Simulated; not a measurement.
RuN under changes of volume

One of the cells (14.660 Å³/atom); the others are scaled copies at fixed shape and fractional positions:

```xyz
2
Lattice="0.0000 2.4474 2.4474 2.4474 0.0000 2.4474 2.4474 2.4474 0.0000" Properties=species:S:1:pos:R:3 pbc="T T T"
Ru    0.0000    0.0000    0.0000
N     1.2237    1.2237    1.2237
```

The cell comes from a database or a generator and needn't be the stable form of this composition.

| Quantity | Value |
| --- | --- |
| Program | unnamed code |
| Functional | PBE |
| Potentials or basis | built-in PAW |
| Cutoff | 420 eV (not typed: the program's choice for these potentials) |
| k mesh | 9 × 9 × 9 |
| Occupations | fermi-dirac, width 0.05 eV |
| Spin | no spin polarisation |

```tsv
volume (Å³/atom)	energy over the lowest point (meV/atom)	pressure (GPa)
13.780	0.00	-28.8
14.074	54.82	-31.0
14.367	113.37	-32.9
14.660	175.14	-34.5
14.953	?	?
15.246	306.35	-37.0
15.540	374.99	-37.9
```

Q: What does the run at 14.953 Å³/atom give?

A: Energy over the lowest point 239.62 meV/atom; pressure -35.9 GPa.

Worked out: A Birch-Murnaghan fit of order 3 (a polynomial in V^(-2/3)) to the other rows has no minimum within the range. It gives 239.65 meV/atom at 14.953 Å³/atom, against the run's 239.62, and -dE/dV = -35.9 GPa, against -35.9.

Energies are extrapolated to zero smearing.

Cost: 7 timed runs behind this (PBE single point; inputs of 2 atoms) took 0.92 to 1.4 s of wall time each (median 0.99 s), on one thread of Intel Xeon at 2.3 GHz. Launch command: `dft run input.yaml --threads 1 --pin off --max-ram 3584MiB --backend cpu --events-out ev --progress --plain --runs-dir out`. The hosts were shared, and the program was a development build.
